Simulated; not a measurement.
This run works on a proposed trial structure, not on a known crystal.

Input and command of a plane-wave DFT calculation:

```yaml
crystal:
  lattice:
    - [-3.2838435711, 3.2838435711, 6.537475567]
    - [3.2838435711, -3.2838435711, 6.537475567]
    - [3.2838435711, 3.2838435711, -6.537475567]
  atoms:
    - { symbol: Sn, position: [0.1029615862, 0.125, 0.4779615862] }
    - { symbol: Sn, position: [0.5, 0.5, 0.0] }
    - { symbol: Sn, position: [0.6470384138, 0.625, 0.5220384138] }
    - { symbol: Sn, position: [0.25, 0.75, 0.5] }
    - { symbol: Sn, position: [0.875, 0.3529615862, 0.9779615862] }
    - { symbol: Sn, position: [0.375, 0.8970384138, 0.0220384138] }
    - { symbol: Ge, position: [0.0, 0.0, 0.0] }
    - { symbol: Ge, position: [0.75, 0.25, 0.5] }
basis:
  ecutwfc: 420
kpoints:
  mp_grid: { grid: [8, 8, 8] }
hamiltonian:
  xc: pbe
scf:
  occupations: { method: gaussian, width: 0.1 }
output:
  forces: true
  stress: true
  eigenvalues: true
  write_density: true
  write_potential: true
  elf: true
  volumetric_format: npy
relax:
  adjacent_minimum: "off"
  f_tol: 0.01
  max_steps: 30
  cell: { stress_tol: 0.1, fix: [volume] }
```

```bash
dft run input.yaml --threads 1 --pin off --max-ram 2560MiB --backend cpu --events-out ev --progress --plain --runs-dir out
```

Processor: Intel(R) Xeon(R) Processor @ 2.70GHz, 1 thread, on a host shared with other jobs.

Question: How long does it run, and how much memory does it take?

Answer: About 4 min, peak memory 1.1 GiB. It solves 68 bands at 59 k points (after reduction by symmetry) with about 5525 plane waves, in 14 SCF iterations over 2 ionic steps.
